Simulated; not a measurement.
## Phonon spectrum of NaCl

These are results of DFT PBE, scalar-relativistic, plane waves, PAW, not measurements. Cutoff 420 eV, 6×6×4 k-points (Γ-centred), fixed occupations. No spin polarisation. Phonons by linear response, acoustic sum rule imposed.

Relaxed structure:
```
Na Cl
1.0
     4.78158    0.00000    0.00000
    -2.39079    4.14097    0.00000
     0.00000    0.00000    5.65692
Na Cl
2 2
Direct
  0.66667 0.33333 0.00000
  0.33333 0.66667 0.50000
  0.66667 0.33333 0.50000
  0.33333 0.66667 0.00000
```

The structure comes from a generated guess, relaxed at this level; another structure or a mixture of phases may lie lower. The q mesh is coarse, so values between its points are rough.

Force constants from linear response on a 2×2×1 q mesh.

(1) Is the structure dynamically stable on the q mesh?

(2) Give the frequencies (cm⁻¹) at the zone-boundary points of high symmetry (interpolated where a point lies off the q mesh).

## Answers

(1) Yes, on this mesh: no mode is imaginary.

(2)
```tsv
point	q	frequencies
M	0.500 0.000 0.000	28 76 103 104 118 150 163 169 171 178 183 184
K	0.333 0.333 0.000	56 91 91 130 130 141 164 164 167 167 179 181
A	0.000 0.000 0.500	58 58 58 58 128 128 177 177 177 177 196 196
L	0.500 0.000 0.500	74 74 116 116 134 134 156 156 173 173 184 184
H	0.333 0.333 0.500	100 100 118 118 123 123 153 153 173 173 180 180
```

The PBE phonon run behind this took 2.5 min on one thread of Arm Neoverse V1, with a peak memory of 0.75 GiB. Launch command: `dft run input.yaml --threads 1 --pin off --max-ram 2560MiB --backend cpu --events-out ev --progress --plain --runs-dir out`. The host was shared, so the time is rough. The program was a development build.
